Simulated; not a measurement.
# InSb under strain — field gradients at the nuclei

The cell is a structure deposited in the COD, relaxed with PBE at fixed cell and then changed (z compressed by 3 %, ions relaxed).

```
CELL_PARAMETERS angstrom
5.35700 0.00000 0.00000
0.00000 5.71200 0.00000
0.00000 0.00000 2.97111
ATOMIC_POSITIONS crystal
In 0.00000 0.00000 0.24287
In 0.50000 0.50000 0.75713
Sb 0.50000 0.00000 0.74671
Sb 0.00000 0.50000 0.25329
```

Atom numbers follow the list; atoms alike are taken as one site, whose name carries the number of the first.

All values are calculated (DFT, PBE, plane waves and PAW, scalar-relativistic, 420 eV cutoff, Γ-centred 9×8×15 k-points, Fermi–Dirac smearing 0.05 eV), not measured.

V_zz is the principal component of the electric field gradient with the largest magnitude, η = (V_xx − V_yy)/V_zz and C_Q = eQV_zz/h.

113In: I = 9/2, Q = 761.0 mb; ¹²³Sb: I = 7/2, Q = -692.0 mb. Quadrupole moments are those of Pyykkö's year-2017 table.

(1) What field gradients does the calculation give at each kind of site?

## Answers

(1) 

```
site  atoms (order as listed)                          first shell  V_zz (10²¹ V/m²)     η  C_Q (MHz)
  In                     1, 2  6 Sb at 2.86–3.07 Å, 2 In at 2.97 Å             -5.67  0.84       -104
  Sb                     3, 4  6 In at 2.86–3.07 Å, 2 Sb at 2.97 Å            -12.81  0.79        214
```

With no gap above 0.1 eV, as in a metal, the gradients can converge slowly in k. Without spin–orbit coupling (the program notes it for In and Sb) the gradients can shift by some per cent, and by up to a factor of two, as the program warns. With these PAW files V_zz is typically within 2 to 3 % of all-electron values, but misses above 10 % occur on Sb. At this changed cell the PBE pressure is 17 GPa.

The relaxation (5 steps) took 3 min of wall time (2.9 min of CPU time) and 0.89 GiB at its peak, on 1 thread of Intel Xeon Platinum 8259CL CPU @ 2.50GHz (Skylake/Cascade Lake) (x86_64; 16 cores open to the job, memory cap 3.0 GiB, no GPU), a shared host with a load of 0.5 a core.
